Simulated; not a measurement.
Zincblende AgCl, relaxed with r2SCAN in a PAW code: space group F-43m (No. 216), cubic; a = 5.987 Å in the conventional setting, 26.82 Å³ an atom. Ag has 4 Cl at 2.59 Å; Cl has 4 Ag at 2.59 Å. The primitive cell holds 2 atoms in 53.64 Å³. The calculation is non-magnetic, and the structure need not be a phase that has been made.

Computed values: HSE06+SOC (4×4×4) gives a least gap of 2.63 eV, direct. In PBE's bands the lowest conduction level rises by 0.133 eV from Γ to the point 0.1050 1/Å along Γ–X; the direct gap at Γ is 1.25 eV. r2SCAN's ε∞ is 3.51.

**At what wavelength does absorption set in by HSE06+SOC, excitons left aside?** λ = 1239.84 eV nm/E: 471 nm for the least gap. The direct edge lies in the visible range.

**Estimate the electron mass at Γ from the rise of PBE's conduction level.** A parabola gives m*/mₑ = (ħ²/2mₑ) k²/ΔE = 3.810 × 0.1050²/0.133 = 0.316. The band flattens away from Γ; with E(1 + E/E_g) = ħ²k²/2m* the mass at the edge is 0.316/(1 + 0.133/1.25) = 0.285 (1/E_g is only a rough value for the bending). It is PBE's mass, and a gap that is too small makes it too light.

**What refractive index and reflectivity at normal incidence follow, below the gap and above the phonons?** n = √3.51 = 1.873; R = ((n − 1)/(n + 1))² = (0.873/2.873)² = 9.2 % a face.

Only the levels marked +SOC include spin-orbit coupling.

The meshes of the hybrids are coarse, so their gaps aren't converged to the digits shown.

Run times: 6 timed runs behind this (inputs of 2 atoms) took 2.1 to 83 s of wall time each (median 9.6 s), on 2 threads of Arm Neoverse V1. Among them: PBE band structure, 2.7 s; r2SCAN relaxation, 9.5 s; PBE relaxation, 9.6 s. Launch command: `dft run input.yaml --threads 2 --pin off --max-ram 2211MiB --backend cpu --events-out ev --progress --plain --runs-dir out`. This isn't a like-for-like benchmark. The hosts were shared, and the program was a development build.
